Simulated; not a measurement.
A crystal relaxed with r2SCAN in a PAW code has space group P3m1 (No. 156) and a = 2.750 Å, c = 6.761 Å.

```tsv
atom	site	x	y	z
B	1a	0.0000	0.0000	0.9925
B	1c	0.6667	0.3333	0.6865
Al	1b	0.3333	0.6667	0.3313
Xx	1c	0.6667	0.3333	0.9134
Xx	1b	0.3333	0.6667	0.6090
Xx	1a	0.0000	0.0000	0.2174
```

With r2SCAN the valence top lies at Γ and the conduction bottom at M, 3.68 eV higher; the smallest vertical gap, at M, is 4.90 eV. With HSE06 the valence top lies at Γ and the conduction bottom at M, 4.38 eV higher; the smallest vertical gap, at M, is 5.70 eV. Meshes: r2SCAN 12×12×4, HSE06 6×6×2. r2SCAN's ε∞ is 4.6 along x and y, 4.5 along z.

Problem. Which element is Xx?
A. P
B. Sb
C. N
D. Bi

Solution. C. Xx is N: an ordered 6-atom cell of AlB₂N₃ on the zincblende lattice (P3m1). B has 4 N at 1.52–1.68 Å; B has 4 N at 1.53–1.67 Å; Al has 4 N at 1.77–1.88 Å; N has 4 B at 1.53–1.68 Å; N has 3 B at 1.67 Å and 1 Al at 1.88 Å; N has 1 B at 1.52 Å and 3 Al at 1.77 Å.

The calculation is spin-unpolarised, and the structure need not be a phase that has been made.

The meshes of the hybrids are coarse, so their gaps aren't converged to the digits shown.

Timing: 7 timed runs behind this (inputs of 6 atoms) took 2.1 to 51 s of wall time each (median 11 s), on 4 threads of Arm Neoverse V2. Among them: r2SCAN single point, 3.9 s; HSE06 single point, 11 s; r2SCAN relaxation, 17 s. The times give a sense of scale, and aren't a controlled comparison. The hosts were shared, so the times are rough. The program was a development build.
